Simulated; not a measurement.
# Every step of a relaxation of AgF (zincblende type)

DFT, r2SCAN, PAW with the program's default frozen-core files, scalar-relativistic; a Γ-centred 14×14×14 k mesh, Fermi–Dirac smearing of 0.05 eV, no spin polarisation. The run relaxes cell and atoms at a target pressure of 9.3 GPa.

Command: `dft run input.yaml --threads 2 --pin off --max-ram 5120MiB --backend cpu --events-out ev --progress --plain --runs-dir out` It took 42 s on 2 threads of Arm Neoverse V1 (shared host), peak memory 0.47 GiB.

```yaml
crystal:
  lattice:
    - [0.0, 2.4221181089, 2.4221181089]
    - [2.4221181089, 0.0, 2.4221181089]
    - [2.4221181089, 2.4221181089, 0.0]
  atoms:
    - { symbol: Ag, position: [0.0, 0.0, 0.0] }
    - { symbol: F, position: [0.25, 0.25, 0.25] }
kpoints:
  mp_grid: { grid: [14, 14, 14] }
scf:
  occupations: { method: fermi_dirac, width: 0.05 }
hamiltonian:
  xc: r2scan
  pseudopotentials: { kind: paw }
output:
  forces: true
  stress: true
  eigenvalues: true
  write_density: true
  write_potential: true
  elf: true
  volumetric_format: npy
relax:
  f_tol: 0.005
  max_steps: 40
  cell: { p_target: 9.3, stress_tol: 0.03 }
```

Each step lists its enthalpy F + pV a cell above the last geometry, the pressure, the cell vectors (Å), and Cartesian positions (Å) with forces (eV/Å).

The first step:

```
step 1  dH = 291.92 meV  P = 31.1 GPa
  cell 0.0000 2.4221 2.4221  2.4221 0.0000 2.4221  2.4221 2.4221 0.0000
  Ag 0.0000 0.0000 0.0000   0.0000 0.0000 0.0000
  F 1.2111 1.2111 1.2111   0.0000 0.0000 0.0000
```

The PAW files were made under PBE.

Q: Where does the relaxation end, and by which steps?

A: After 4 geometries, with conventional a, b, c = 5.115, 5.115, 5.115 Å, at 16.729 Å³/atom (+17.73 % against the start) in space group F-43m, with a shortest distance of 2.215 Å. The further steps:
```
step 2  dH = 12.18 meV  P = 12.94 GPa
  cell 0.0000 2.5270 2.5270  2.5270 0.0000 2.5270  2.5270 2.5270 0.0000
  Ag 0.0000 0.0000 0.0000   0.0000 0.0000 0.0000
  F 1.2635 1.2635 1.2635   0.0000 0.0000 0.0000
step 3  dH = 0.53 meV  P = 10.12 GPa
  cell 0.0000 2.5502 2.5502  2.5502 0.0000 2.5502  2.5502 2.5502 0.0000
  Ag 0.0000 0.0000 0.0000   0.0000 0.0000 0.0000
  F 1.2751 1.2751 1.2751   0.0000 0.0000 0.0000
step 4  dH = 0.00 meV  P = 9.31 GPa
  cell 0.0000 2.5575 2.5575  2.5575 0.0000 2.5575  2.5575 2.5575 0.0000
  Ag 0.0000 0.0000 0.0000   0.0000 0.0000 0.0000
  F 1.2788 1.2788 1.2788   0.0000 0.0000 0.0000
step 5  dH = -3.66 meV  P = 9.31 GPa  (same geometry on a basis chosen anew; earlier energies don't compare to the last digit)
  cell 0.0000 2.5575 2.5575  2.5575 0.0000 2.5575  2.5575 2.5575 0.0000
  Ag 0.0000 0.0000 0.0000   0.0000 0.0000 0.0000
  F 1.2788 1.2788 1.2788   0.0000 0.0000 0.0000
```
